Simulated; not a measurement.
An input (plane waves, PAW) for WC-type YP that has something wrong with it:

```yaml
crystal:
  lattice:
    - [3.908334211585, 0.0, 0.0]
    - [-1.954167105793, 3.384716713713, 0.0]
    - [0.0, 0.0, 3.5612123372]
  atoms:
    - { symbol: "Y", position: [-3.700743415525e-17, 0.0, 0.0] }
    - { symbol: P, position: [0.6666666666667, 0.3333333333333, 0.5] }
basis:
  ecutwfc: 420
  ecutrho_ratio: 4
kpoints:
  mp_grid: { grid: [1, 1, 1] }
hamiltonian:
  xc: pbe
scf:
  occupations: { method: gaussian, width: 0.05 }
  max_iter: 75
output:
  forces: true
  stress: true
```

Launched as:
```sh
dft run input.yaml --threads 2 --pin off --max-ram 2662MiB --backend cpu --events-out ev --progress --plain --runs-dir out
```

Task: What is wrong with it?

Result: One k-point for a small cell. Against the sound input: kpoints.mp_grid.grid: [10, 10, 10] → [1, 1, 1] (the cap on iterations is only a precaution).

What the program printed:

SCF trace (energy estimate counted from the last row):
| iteration | ΔE (eV) | density residual (eV) |
| --- | --- | --- |
| 1 | -0.804 | 6.08e0 |
| 2 | -3.003 | 1.22e1 |
| 3 | -0.590 | 5.14e0 |
| 4 | -0.499 | 3.61e0 |
| 5 | -0.704 | 4.17e0 |
| 6 | -0.402 | 3.08e0 |
| 7 | -0.158 | 2.24e0 |
| 8 | -1.6e-03 | 7.38e-2 |
| 9 | -0.031 | 1.11e0 |
| 10 | -0.008 | 3.79e-1 |
| 11 | -4.2e-03 | 2.06e-1 |
| … | … | … |
| 16 | -8.0e-06 | 8.00e-4 |
| 17 | 9.0e-06 | 7.16e-5 |
| 18 | -1.0e-06 | 6.74e-5 |
| 19 | 0.000 | 9.38e-8 |

```
SCF 1 converged in 19 iterations: F = -4600.758558 eV  dr2 = 9.38e-8
SCF converged after 19 iterations
Free energy (F): -4600.758558 eV
E sigma→0 (E₀):  -4600.731200 eV
Entropy (-TS):   -0.054715 eV (-27.357 meV/atom)
Fermi energy:    9.335661 eV
--- Forces (eV/Å), atoms counted from 1 ---
  atom   1  Y      0.00000000     0.00000000     0.00000000
  atom   2  P      0.00000000     0.00000000     0.00000000
--- Stress (GPa, compression-positive) ---
       23.088658       0.000000       0.000000
        0.000000      23.088658       0.000000
        0.000000       0.000000     -32.833913
  P = ⅓ Tr σ = 4.4478 GPa (44.478 kbar)
```

The run converged all the same, so nothing but a comparison shows the fault. Its energy lies 3142 meV/atom from the sound one. Run time: 0.4 s on 2 threads of Arm Neoverse V2, on a shared host, peak memory 0.26 GiB. The run before the change (PBE, 420 eV, 10×10×10 mesh) gave:

| run | P (GPa) | gap on the mesh (eV) | cell moment (μB) | largest force component (eV/Å) |
| --- | --- | --- | --- | --- |
| sound | 0.0 | metal | – | 0.000 |
| spoiled | 4.4 | 0.02 | – | 0.000 |

This is a trial structure; measured cells of the compound in the Crystallography Open Database are in space group Fm-3m (rock salt).
